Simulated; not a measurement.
Eigenvalues along a path: P (flat honeycomb layer)

```xyz
2
Lattice="4.3148 0.0000 0.0000 -2.1574 3.7367 0.0000 0.0000 0.0000 16.0000" Properties=species:S:1:pos:R:3 pbc="T T T"
P     0.0000    2.4912    8.0000
P     2.1574    1.2456    8.0000
```

The layer was relaxed from a prototype, whose stability wasn't tested.

Level of theory: DFT with PBE, scalar-relativistic, in the program; a Γ-centred 12×12×1 k mesh, Fermi–Dirac smearing of 0.03 eV, no spin polarisation. LAPW: all electrons, basis error target 1 meV/atom.

This run: both vectors of the relaxed plane scaled by 1.1.

Path points, in fractions of the reciprocal vectors: Γ (0.000, 0.000, 0.000), M (0.500, 0.000, 0.000), K (0.333, 0.333, 0.000). Levels in eV from the Fermi level; bands 9 to 15, counted from the lowest band of the run. The gap is zero.

```
# k(1/Å) point b9 b10 b11 b12 b13 b14 b15
0.000 Γ -12.08 -5.17 -2.97 -2.97 -2.67 1.58 1.58
0.210 - -11.96 -5.99 -3.13 -2.55 -2.23 1.60 1.99
0.420 - -11.59 -7.29 -3.44 -2.21 -1.40 1.41 2.07
0.631 - -11.05 -8.46 -3.70 -1.70 -1.16 0.54 3.32
0.841 M -10.67 -9.06 -3.79 -1.34 -1.15 0.04 4.28
0.962 - -10.62 -9.11 -3.97 -1.29 -0.82 0.00 3.85
1.083 - -10.47 -9.27 -4.29 -1.16 -0.13 -0.04 3.15
1.205 - -10.23 -9.54 -4.53 -0.95 -0.35 0.89 2.43
1.326 K -9.89 -9.89 -4.61 -0.65 -0.65 1.73 1.73
1.569 - -10.71 -8.94 -4.34 -1.38 0.15 0.44 2.15
1.812 - -11.43 -7.67 -3.75 -2.06 -0.77 1.14 1.76
2.054 - -11.91 -6.18 -3.20 -2.51 -2.04 1.57 2.08
2.297 Γ -12.08 -5.17 -2.97 -2.97 -2.67 1.58 1.58
```

Cost: the run behind this (2 atoms in its input) took 13 s of wall time on 2 threads of Arm Neoverse V1, with a peak memory of 0.39 GiB. The command was `dft run input.yaml --threads 2 --pin off --max-ram 4096MiB --backend cpu --events-out ev --progress --plain --runs-dir out`. The host was shared, so the time is rough. The program was a development build.
